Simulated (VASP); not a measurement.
# InGa3As4 (P-43m) in VASP: a series of runs

Runs on InGa3As4. Level: PBEsol. Tasks: relaxation of cell and atoms.

Everything below comes from runs of VASP 6.6.1. Logs are shortened: lines on timing, memory, paths and dates and some standing lists are left out, and cuts for length are marked.

## Step 1: The crystal as given

The structure is cubic, space group P-43m (No. 215). The conventional cell has a = 5.749 Å, b = 5.749 Å, c = 5.749 Å, α = 90.00°, β = 90.00°, γ = 90.00°. Around In (site symmetry -43m) lie 4 As at 2.49 Å. Ga (site symmetry -42m) has 4 As at 2.49 Å as nearest neighbours. As (site symmetry 3m) has 1 In at 2.49 Å and 3 Ga at 2.49 Å as nearest neighbours.

The cell was built by a generator and needn't be a form met in nature.

## Step 2: Relaxation of cell and atoms, PBEsol

The input, INCAR:

```
PREC = Accurate ; ENCUT = 600
EDIFF = 1E-6 ; ISMEAR = 0
SIGMA = 0.03 ; LREAL = False
LASPH = True ; NELM = 80
ALGO = Normal ; ISIF = 3
LWAVE = False ; LCHARG = False
GGA = PS ; IBRION = 2
NSW = 90 ; EDIFFG = -0.01
KPAR = 2
```

The input, KPOINTS:

```
Automatic mesh
0
Gamma
  6 6 6
```

The input, POSCAR:

```
InGa3As4
1.0
    5.7492750000      0.0000000000      0.0000000000
    0.0000000000     -5.7492750000      0.0000000000
    0.0000000000      0.0000000000     -5.7492750000
In Ga As
1 3 4
Direct
    0.0000000000      0.5000000000      0.5000000000
    0.5000000000      0.0000000000      0.5000000000
    0.5000000000      0.5000000000      0.0000000000
    0.0000000000      0.0000000000      0.0000000000
    0.2500000000      0.2500000000      0.2500000000
    0.7500000000      0.7500000000      0.2500000000
    0.7500000000      0.2500000000      0.7500000000
    0.2500000000      0.7500000000      0.7500000000
```

Potentials or basis: VASP PAW PBE potentials, release 64 (In_d, Ga_d, As).

Run with:

```bash
> cat potpaw_PBE.64/In_d/POTCAR potpaw_PBE.64/Ga_d/POTCAR potpaw_PBE.64/As/POTCAR > POTCAR
> mpirun -np 2 vasp_std > vasp.out
```

OUTCAR:

```text
PREC = Accurate
   ENCUT = 600
   EDIFF = 1E-6
   ISMEAR = 0
   LREAL = False
   LASPH = True
   NELM = 80
   ISIF = 3
   GGA = PS
   IBRION = 2
   NSW = 90
   EDIFFG = -0.01

 ion  position               nearest neighbor table
   1  0.000  0.500  0.500-   5 2.49   6 2.49   7 2.49   8 2.49
   2  0.500  0.000  0.500-   5 2.49   6 2.49   7 2.49   8 2.49
   3  0.500  0.500  0.000-   5 2.49   6 2.49   7 2.49   8 2.49
   4  0.000  0.000  0.000-   5 2.49   6 2.49   7 2.49   8 2.49
   5  0.250  0.250  0.250-   1 2.49   2 2.49   3 2.49   4 2.49
   6  0.750  0.750  0.250-   1 2.49   2 2.49   3 2.49   4 2.49
   7  0.750  0.250  0.750-   1 2.49   2 2.49   3 2.49   4 2.49
   8  0.250  0.750  0.750-   1 2.49   2 2.49   3 2.49   4 2.49

  LATTYP: Found a simple cubic cell.
 ALAT       =     5.7492750000

  Lattice vectors:

 A1 = (   5.7492750000,   0.0000000000,   0.0000000000)
 A2 = (   0.0000000000,  -5.7492750000,   0.0000000000)
 A3 = (   0.0000000000,   0.0000000000,  -5.7492750000)

Analysis of symmetry for initial positions (statically):
=====================================================================
 Subroutine PRICEL returns:
 Original cell was already a primitive cell.

 Routine SETGRP: Setting up the symmetry group for a
 simple cubic supercell.

 Subroutine GETGRP returns: Found 24 space group operations
 (whereof  8 operations were pure point group operations)
 out of a pool of 48 trial point group operations.

The static configuration has the point symmetry D_2d.
 The point group associated with its full space group is T_d .

Analysis of symmetry for dynamics (positions and initial velocities):
=====================================================================
 Subroutine PRICEL returns:
 Original cell was already a primitive cell.

 Routine SETGRP: Setting up the symmetry group for a
 simple cubic supercell.

 Subroutine GETGRP returns: Found 24 space group operations
 (whereof  8 operations were pure point group operations)
 out of a pool of 48 trial point group operations.

The dynamic configuration has the point symmetry D_2d.
 The point group associated with its full space group is T_d .

 Subroutine INISYM returns: Found 24 space group operations
 (whereof  8 operations are pure point group operations),
 and found     1 'primitive' translations

----------------------------------------------------------------------------------------

                                     Primitive cell
[... 89 lines left out ...]
   PREC   = accura    normal or accurate (medium, high low for compatibility)
   ISTART =      0    job   : 0-new  1-cont  2-samecut
   ICHARG =      2    charge: 1-file 2-atom 10-const
   ISPIN  =      1    spin polarized calculation?
   LNONCOLLINEAR =      F non collinear calculations
   LSORBIT =      F    spin-orbit coupling
   LASPH  =      T    aspherical Exc in radial PAW
   ENCUT  =  600.0 eV  44.10 Ry    6.64 a.u.  11.48 11.48 11.48*2*pi/ulx,y,z
   NELM   =     80;   NELMIN=  2; NELMDL= -5     # of ELM steps
   EDIFF  = 0.1E-05   stopping-criterion for ELM
   LREAL  =      F    real-space projection
   EDIFFG = -.1E-01   stopping-criterion for IOM
   NSW    =     90    number of steps for IOM
   IBRION =      2    ionic relax: 0-MD 1-quasi-New 2-CG
   NFREE  =      1    steps in history (QN), initial steepest desc. (CG)
   ISIF   =      3    stress and relaxation
   ISYM   =      2    0-nonsym 1-usesym 2-fastsym
   POTIM  = 0.5000    time-step for ionic-motion
   TEBEG  =    0.0;   TEEND  =   0.0 temperature during run
   PSTRESS=    0.0 pullay stress
   NELECT =      72.0000    total number of electrons
   NUPDOWN=      -1.0000    fix difference up-down
   EMIN   =  10.00;   EMAX   =-10.00  energy-range for DOS
   EFERMI =   0.00;   METHOD = LEGACY
   ISMEAR =     0;   SIGMA  =   0.03  broadening in eV -4-tet -1-fermi 0-gaus
   EFERMI_NEDOS =   21; number of points for ismear=-14 and -15
   IALGO  =     38    algorithm
   IMIX   =      4    mixing-type and parameters
     AMIX     =   0.40;   BMIX     =  1.00
     AMIX_MAG =   1.60;   BMIX_MAG =  1.00
  volume/ion in A,a.u.               =      23.75       160.30
  Fermi-wavevector in a.u.,A,eV,Ry     =   1.184602  2.238574 19.092820  1.403283
  Thomas-Fermi vector in A             =   2.320813
   LORBIT       =      0    0 simple, 1 ext, 2 COOP (PROOUT), +10 PAW based schemes
   GGA     = PS    functional components
   LHFCALC =     F    Hartree Fock is set to
   AEXX    =    0.0000 exact exchange contribution
   IVDW    =     0    specifies the selected vdW correction
   LEPSILON=     F    determine dielectric tensor
   LRPA    =     F    only Hartree local field effects (RPA)
 conjugate gradient relaxation of ions
 non-spin polarized calculation
 Gauss-broadening in eV      SIGMA  =   0.03
  energy-cutoff  :      600.00
  volume of cell :      190.04
 maximum number of plane-waves:      6382
 NGX is ok and might be reduce to    48
   NGX = 23   NGY = 23   NGZ = 23

--------------------------------------- Ionic step        1  -------------------------------------------

 number of electron      72.0000056 magnetization

 Free energy of the ion-electron system (eV)
  ---------------------------------------------------
  ext. energy  EPLUGINS =         0.00000000
  ---------------------------------------------------
  free energy    TOTEN  =       -35.36870201 eV

  energy without entropy =      -35.36870196  energy(sigma->0) =      -35.36870199

------------------------ aborting loop because EDIFF is reached ----------------------------------------

  FORCE on cell =-STRESS in cart. coord.  units (eV):
  Direction    XX          YY          ZZ          XY          YZ          ZX
  --------------------------------------------------------------------------------------
  -------------------------------------------------------------------------------------
  Total        1.6929990      1.6929990      1.6929990      0.0000000      0.0000000     -0.0000000
  in kB       14.2734201     14.2734201     14.2734201      0.0000000      0.0000000     -0.0000000
  external PRESSURE =      14.2734201 kB  Pullay stress =       0.0000000 kB
[... 239 lines left out ...]
--------------------------------------- Ionic step        7  -------------------------------------------

 number of electron      72.0000051 magnetization

 Free energy of the ion-electron system (eV)
  ---------------------------------------------------
  ext. energy  EPLUGINS =         0.00000000
  ---------------------------------------------------
  free energy    TOTEN  =       -35.62848285 eV

  energy without entropy =      -35.62842794  energy(sigma->0) =      -35.62845540

 E-fermi :   3.9356     XC(G=0):  -9.6048

 val. band max:        3.8926195443   @ k =   0.0000   0.0000   0.0000
 cond. band min:       3.9678305200   @ k =   0.0000   0.0000   0.0000
 fundamental gap:      0.0752109756
 Fermi energy:         3.9355843046

 k-point     1 :       0.0000    0.0000    0.0000
  band No.  band energies     occupation
      1     -10.9619      2.00000
      2     -10.9619      2.00000
      3     -10.9619      2.00000
      4     -10.8709      2.00000
      5     -10.8709      2.00000
      6     -10.8709      2.00000
[... 944 lines left out ...]
  FREE ENERGIE OF THE ION-ELECTRON SYSTEM (eV)
  ---------------------------------------------------
  free  energy   TOTEN  =       -35.6284828514 eV

  energy  without entropy=      -35.6284279420  energy(sigma->0) =      -35.62845540

 reached required accuracy - stopping structural energy minimisation
```

CONTCAR:

```text
InGa3As4
   1.00000000000000
     5.7718795085822503   -0.0000000000000000   -0.0000000000000000
    -0.0000000000000000   -5.7718795085822503   -0.0000000000000000
    -0.0000000000000000   -0.0000000000000000   -5.7718795085822503
  In              Ga              As
     1     3     4
Direct
     0.0000000000000000    0.5000000000000000    0.5000000000000000
     0.5000000000000000    0.0000000000000000    0.5000000000000000
     0.5000000000000000    0.5000000000000000    0.0000000000000000
     0.0000000000000000    0.0000000000000000    0.0000000000000000
     0.2594152465417984    0.2405847534582016    0.2405847534582016
     0.7405847534582014    0.7594152465417986    0.2405847534582016
     0.7405847534582014    0.2405847534582016    0.7594152465417986
     0.2594152465417984    0.7594152465417986    0.7594152465417986

  0.00000000E+00  0.00000000E+00  0.00000000E+00
  0.00000000E+00  0.00000000E+00  0.00000000E+00
  0.00000000E+00  0.00000000E+00  0.00000000E+00
  0.00000000E+00  0.00000000E+00  0.00000000E+00
  0.00000000E+00  0.00000000E+00  0.00000000E+00
  0.00000000E+00  0.00000000E+00  0.00000000E+00
  0.00000000E+00  0.00000000E+00  0.00000000E+00
  0.00000000E+00  0.00000000E+00  0.00000000E+00
```

Wall time 3.5 min (2 MPI ranks of Intel Xeon 6975P-C (Granite Rapids), shared host); peak memory 0.46 GiB.

What came out:

- Free energy: -35.6285 eV
- Relaxed volume: 24.04 Å³/atom
- Relaxed cell: a = 5.772 Å, b = 5.772 Å, c = 5.772 Å, α = 90.00°, β = 90.00°, γ = 90.00°
- Space group after relaxing (to 0.05 Å): P-43m (No. 215)
- Energy gained by relaxing: 32.5 meV/atom
- Ionic steps: 7
- Pressure after relaxing: 0.0 GPa
- Band gap on the k mesh: 0.08 eV, direct

The path:
```tsv
step	energy change (eV)	largest force (eV/Å)	pressure (GPa)	volume (Å³)
1	0.0000	1.3887	1.43	190.04
2	-0.2294	0.3299	-0.95	195.92
3	-0.2332	0.1754	-1.42	196.95
4	-0.2590	0.0446	0.19	191.56
5	-0.2598	0.0127	-0.02	192.30
6	-0.2598	0.0088	-0.07	192.40
7	-0.2598	0.0062	0.00	192.29
```

Final structure:
```yaml
crystal:
  lattice:
    - [5.77188, 0.00000, 0.00000]
    - [0.00000, -5.77188, 0.00000]
    - [0.00000, 0.00000, -5.77188]
  atoms:
    - { symbol: In, position: [0.00000, 0.50000, 0.50000] }
    - { symbol: Ga, position: [0.50000, 0.00000, 0.50000] }
    - { symbol: Ga, position: [0.50000, 0.50000, 0.00000] }
    - { symbol: Ga, position: [0.00000, 0.00000, 0.00000] }
    - { symbol: As, position: [0.25942, 0.24058, 0.24058] }
    - { symbol: As, position: [0.74058, 0.75942, 0.24058] }
    - { symbol: As, position: [0.74058, 0.24058, 0.75942] }
    - { symbol: As, position: [0.25942, 0.75942, 0.75942] }
```

Levels at points of the mesh, in eV from the valence-band top:
```
           k point  band 32  band 33  band 34  band 35  band 36  band 37  band 38  band 39  band 40  band 41
(0.00, 0.00, 0.00)    -2.51    -2.51     0.00     0.00     0.00     0.08     1.42     1.42     1.42     1.57
(0.50, 0.00, 0.00)    -3.23    -1.77    -1.77    -1.41    -1.41     1.94     1.96     2.89     3.22     4.40
(0.50, 0.50, 0.00)    -3.15    -1.48    -1.16    -0.99    -0.99     2.33     2.33     2.87     2.88     4.92
(0.50, 0.50, 0.50)    -1.18    -1.18    -0.83    -0.83    -0.83     0.73     0.73     0.73     1.28     4.36
```

Caveat: the PAW data sets were made with another functional, which shifts forces and pressure a little; spin-orbit coupling is left out, which moves the levels of the heavy elements.

## Step 3: Relaxation of cell and atoms, PBEsol

This run uses another cell than the first one, of 24.04 Å³/atom, 1.012 times its volume.

The input, INCAR:

```
PREC = Accurate ; ENCUT = 600
EDIFF = 1E-7 ; ISMEAR = 0
SIGMA = 0.03 ; LREAL = False
LASPH = True ; NELM = 80
ALGO = Normal ; ISIF = 3
LWAVE = False ; LCHARG = False
GGA = PS ; IBRION = 2
NSW = 90 ; EDIFFG = -0.005
KPAR = 2
```

KPOINTS is that of step 2.

The input, POSCAR:

```
InGa3As4                                
1.0
    5.7718795086     -0.0000000000     -0.0000000000
   -0.0000000000     -5.7718795086     -0.0000000000
   -0.0000000000     -0.0000000000     -5.7718795086
  In              Ga              As            
     1     3     4
Direct
     0.0000000000000000    0.5000000000000000    0.5000000000000000
     0.5000000000000000    0.0000000000000000    0.5000000000000000
     0.5000000000000000    0.5000000000000000    0.0000000000000000
     0.0000000000000000    0.0000000000000000    0.0000000000000000
     0.2594152465417984    0.2405847534582016    0.2405847534582016
     0.7405847534582014    0.7594152465417986    0.2405847534582016
     0.7405847534582014    0.2405847534582016    0.7594152465417986
     0.2594152465417984    0.7594152465417986    0.7594152465417986
```

Potentials or basis: VASP PAW PBE potentials, release 64 (In_d, Ga_d, As).

Run with:

```bash
> cat potpaw_PBE.64/In_d/POTCAR potpaw_PBE.64/Ga_d/POTCAR potpaw_PBE.64/As/POTCAR > POTCAR
> mpirun -np 2 vasp_std > vasp.out
```

OUTCAR:

```text
PREC = Accurate
   ENCUT = 600
   EDIFF = 1E-7
   ISMEAR = 0
   LREAL = False
   LASPH = True
   NELM = 80
   ISIF = 3
   GGA = PS
   IBRION = 2
   NSW = 90
   EDIFFG = -0.005

 ion  position               nearest neighbor table
   1  0.000  0.500  0.500-   5 2.59   6 2.59   7 2.59   8 2.59
   2  0.500  0.000  0.500-   5 2.47   6 2.47   7 2.47   8 2.47
   3  0.500  0.500  0.000-   5 2.47   6 2.47   7 2.47   8 2.47
   4  0.000  0.000  0.000-   5 2.47   6 2.47   7 2.47   8 2.47
   5  0.259  0.241  0.241-   2 2.47   3 2.47   4 2.47   1 2.59
   6  0.741  0.759  0.241-   2 2.47   3 2.47   4 2.47   1 2.59
   7  0.741  0.241  0.759-   2 2.47   3 2.47   4 2.47   1 2.59
   8  0.259  0.759  0.759-   2 2.47   3 2.47   4 2.47   1 2.59

  LATTYP: Found a simple cubic cell.
 ALAT       =     5.7718795086

  Lattice vectors:

 A1 = (   5.7718795086,   0.0000000000,   0.0000000000)
 A2 = (   0.0000000000,  -5.7718795086,   0.0000000000)
 A3 = (   0.0000000000,   0.0000000000,  -5.7718795086)

Analysis of symmetry for initial positions (statically):
[... 243 lines left out ...]
 Fermi energy:         3.9394414506

 k-point     1 :       0.0000    0.0000    0.0000
  band No.  band energies     occupation
      1     -10.9598      2.00000
      2     -10.9598      2.00000
      3     -10.9598      2.00000
      4     -10.8686      2.00000
      5     -10.8686      2.00000
      6     -10.8686      2.00000
[... 909 lines left out ...]
     42       8.2587      0.00000
     43       8.2592      0.00000

------------------------ aborting loop because EDIFF is reached ----------------------------------------

  FORCE on cell =-STRESS in cart. coord.  units (eV):
  Direction    XX          YY          ZZ          XY          YZ          ZX
  --------------------------------------------------------------------------------------
  -------------------------------------------------------------------------------------
  Total        0.0192080      0.0192080      0.0192080     -0.0000000      0.0000000     -0.0000000
  in kB        0.1600963      0.1600963      0.1600963     -0.0000000      0.0000000     -0.0000000
  external PRESSURE =       0.1600963 kB  Pullay stress =       0.0000000 kB

 VOLUME and BASIS-vectors are now :
 -----------------------------------------------------------------------------
  energy-cutoff  :      600.00
  volume of cell :      192.23
      direct lattice vectors                 reciprocal lattice vectors
     5.771259056 -0.000000000  0.000000000     0.173272416  0.000000000 -0.000000000
     0.000000000 -5.771259056  0.000000000    -0.000000000 -0.173272416  0.000000000
     0.000000000 -0.000000000 -5.771259056     0.000000000  0.000000000 -0.173272416

 POSITION                                       TOTAL-FORCE (eV/Angst)
 -----------------------------------------------------------------------------------
      0.00000     -2.88563     -2.88563         0.000000     -0.000000     -0.000000
      2.88563     -0.00000     -2.88563        -0.000000      0.000000     -0.000000
      2.88563     -2.88563     -5.77126        -0.000000     -0.000000     -0.000000
      0.00000     -0.00000     -5.77126        -0.000000     -0.000000     -0.000000
      1.49733     -1.38830     -1.38830         0.001555      0.001555      0.001555
      4.27393     -4.38296     -1.38830        -0.001555     -0.001555      0.001555
      4.27393     -1.38830     -4.38296        -0.001555      0.001555     -0.001555
      1.49733     -4.38296     -4.38296         0.001555     -0.001555     -0.001555
 -----------------------------------------------------------------------------------
    total drift:                                0.000000     -0.000000     -0.000000

  FREE ENERGIE OF THE ION-ELECTRON SYSTEM (eV)
  ---------------------------------------------------
  free  energy   TOTEN  =       -35.6287825454 eV

  energy  without entropy=      -35.6287318817  energy(sigma->0) =      -35.62875721

 reached required accuracy - stopping structural energy minimisation
```

OSZICAR:

```text
N       E                     dE             d eps       ncg     rms          rms(c)
DAV:   1     0.676983463781E+03    0.67698E+03   -0.35822E+04  1790   0.243E+03
DAV:   2     0.799009793287E+02   -0.59708E+03   -0.58364E+03  1808   0.614E+02
[... 14 lines left out ...]
   1 F= -.35628775E+02 E0= -.35628747E+02  d E =-.356288E+02
       N       E                     dE             d eps       ncg     rms          rms(c)
DAV:   1    -0.356288421517E+02   -0.67453E-04   -0.12980E-03  2308   0.416E-01    0.458E-02
DAV:   2    -0.356287940926E+02    0.48059E-04   -0.13463E-04  2223   0.156E-01    0.207E-02
DAV:   3    -0.356287827414E+02    0.11351E-04   -0.27815E-05  2317   0.614E-02    0.530E-03
DAV:   4    -0.356287824629E+02    0.27847E-06   -0.38352E-06  1950   0.169E-02    0.288E-03
DAV:   5    -0.356287825454E+02   -0.82504E-07   -0.25894E-07  1473   0.493E-03
   2 F= -.35628783E+02 E0= -.35628757E+02  d E =-.781479E-05
```

Run time: 73 s. Hardware: 2 MPI ranks of Intel Xeon 6975P-C (Granite Rapids), shared host; peak memory 0.45 GiB.

Results:

```yaml
Free_energy: -35.6288 eV
Relaxed_volume: 24.03 Å³/atom
Relaxed_cell: a = 5.771 Å, b = 5.771 Å, c = 5.771 Å, α = 90.00°, β = 90.00°, γ = 90.00°
Space_group_after_relaxing_to_0.05_Å: P-43m (No. 215)
Energy_gained_by_relaxing: 0.0 meV/atom
Ionic_steps: 2
Pressure_after_relaxing: 0.0 GPa
Band_gap_on_the_k_mesh: 0.08 eV, direct
```

Forces in eV/Å, atoms in the order of the input:
```
In   0.000  0.000  0.000
Ga   0.000  0.000  0.000
Ga   0.000  0.000  0.000
Ga   0.000  0.000  0.000
As   0.002  0.002  0.002
As  -0.002 -0.002  0.002
As  -0.002  0.002 -0.002
As   0.002 -0.002 -0.002
```

Final structure:
```xyz
8
Lattice="5.7713 0.0000 0.0000 0.0000 -5.7713 0.0000 0.0000 0.0000 -5.7713" Properties=species:S:1:pos:R:3 pbc="T T T"
In    0.0000   -2.8856   -2.8856
Ga    2.8856    0.0000   -2.8856
Ga    2.8856   -2.8856   -5.7713
Ga    0.0000    0.0000   -5.7713
As    1.4973   -1.3883   -1.3883
As    4.2739   -4.3830   -1.3883
As    4.2739   -1.3883   -4.3830
As    1.4973   -4.3830   -4.3830
```

Levels at points of the mesh, in eV from the valence-band top:
```csv
k point,band 33,band 34,band 35,band 36,band 37,band 38,band 39,band 40
"(0.00, 0.00, 0.00)",-2.51,0.00,0.00,0.00,0.08,1.42,1.42,1.42
"(0.50, 0.00, 0.00)",-1.77,-1.77,-1.41,-1.41,1.94,1.96,2.89,3.22
"(0.50, 0.50, 0.00)",-1.48,-1.16,-0.99,-0.99,2.33,2.33,2.87,2.88
"(0.50, 0.50, 0.50)",-1.18,-0.83,-0.83,-0.83,0.73,0.73,0.73,1.28
```

Caveat: the PAW data sets were made with another functional, which shifts forces and pressure a little; spin-orbit coupling is left out, which moves the levels of the heavy elements.
